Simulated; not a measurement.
**BaF2 (fluorite): gap against strain (epitaxial in the xy plane)**

Fluorite BaF2, relaxed with r2SCAN, then strained (epitaxial in the xy plane; changes of length per length, axes as in the cell below) with the atoms relaxed again within the symmetry that is left. It is cubic, Fm-3m (No. 225); a = 6.194 Å in the conventional setting, 19.81 Å³ an atom. Ba is surrounded by 8 F at 2.68 Å; F is surrounded by 4 Ba at 2.68 Å. Spin-unpolarised throughout; all numbers are computed.

```yaml
crystal:
  lattice:
    - [0.00000, 3.09716, 3.09716]
    - [3.09716, 0.00000, 3.09716]
    - [3.09716, 3.09716, 0.00000]
  atoms:
    - { symbol: Ba, position: [0.00000, 0.00000, 0.00000] }
    - { symbol: F, position: [0.25000, 0.25000, 0.25000] }
    - { symbol: F, position: [0.75000, 0.75000, 0.75000] }
```

Gaps are the least over each mesh (PBE 8×8×8, r2SCAN 8×8×8, HSE06 6×6×6 when unstrained) and the special points, which keep their unstrained names; stress is the change from the unstrained cell, compression positive.

| strain (%) | free normal strain (%) | gap, PBE (eV) | gap, r2SCAN (eV) | gap, HSE06 (eV) | edges, HSE06 | in-plane stress, r2SCAN (GPa) | energy rise, r2SCAN (meV/atom) |
| --- | --- | --- | --- | --- | --- | --- | --- |
| -4.0 | +3.95 | 6.877 | 7.436 | 8.807 | (-1/8, 0.146, -0.271) → Γ | +4.03 | 19.7 |
| -3.0 | +2.95 | 6.892 | 7.456 | 8.822 | (-0.094, 1/6, -0.260) → Γ | +2.99 | 11.0 |
| -2.0 | +1.95 | 6.890 | 7.457 | 8.819 | (-0.052, 0.198, -1/4) → Γ | +1.97 | 4.9 |
| -1.0 | +0.97 | 6.872 | 7.442 | 8.799 | (-0.021, 0.219, -0.240) → Γ | +0.97 | 1.2 |
| 0.0 | 0.00 | 6.840 | 7.412 | 8.765 | Γ–K (0.61) → Γ | 0.00 | 0.0 |
| +0.5 | -0.46 | 6.806 | 7.379 | 8.732 | Γ–K (0.61) → Γ | -0.49 | 0.3 |
| +1.0 | -0.92 | 6.767 | 7.343 | 8.695 | Γ–K (0.58) → Γ | -0.96 | 1.2 |
| +3.0 | -2.70 | 6.574 | 7.153 | 8.504 | Γ–K (0.51) → Γ | -2.81 | 10.5 |
| +4.0 | -3.53 | 6.458 | 7.038 | 8.388 | Γ–K (0.49) → Γ | -3.70 | 18.5 |

**Question.** Estimate the row for a strain of +2.0 %.

**Answer.**

| strain (%) | free normal strain (%) | gap, PBE (eV) | gap, r2SCAN (eV) | gap, HSE06 (eV) | edges, HSE06 | in-plane stress, r2SCAN (GPa) | energy rise, r2SCAN (meV/atom) |
| --- | --- | --- | --- | --- | --- | --- | --- |
| +2.0 | -1.83 | 6.678 | 7.256 | 8.607 | Γ–K (0.56) → Γ | -1.89 | 4.7 |

Between zero and the nearest strains the slope of the HSE06 gap against strain is -0.034 eV per percent for negative and -0.067 for positive strain.

The runs are scalar-relativistic, without spin-orbit coupling.

Where an edge lies off the special points, it is a point of the mesh or the k point where a search put PBE's edge or least direct gap, reused for the other functionals, whose own edges may lie a little apart.

Coordinates of k points refer to the reciprocal vectors of the primitive cell of the runs.

The meshes of the hybrids are coarse, so their gaps aren't converged to the digits shown.

Wall times with 3 atoms in the input: PBE single point (10 runs), 1.4 to 2.3 s each on 2 to 4 threads; r2SCAN single point (10 runs), 2.9 to 4.8 s each on 2 to 4 threads; HSE06 single point (10 runs), 35 s to 1.8 min each on 2 to 4 threads, plus one NVIDIA H100 GPU for 8 of the runs. They ran on 2 to 4 threads of AMD EPYC (Zen 3) or AMD EPYC 7R13 (Zen 3), plus one NVIDIA H100 GPU for 8 of the runs. Launch command of the longest: `dft run input.yaml --threads 4 --pin off --max-ram 4608MiB --backend cpu --events-out ev --progress --plain --runs-dir out`. The times give a sense of scale, and aren't a controlled comparison. The hosts were shared, and the program was a development build.
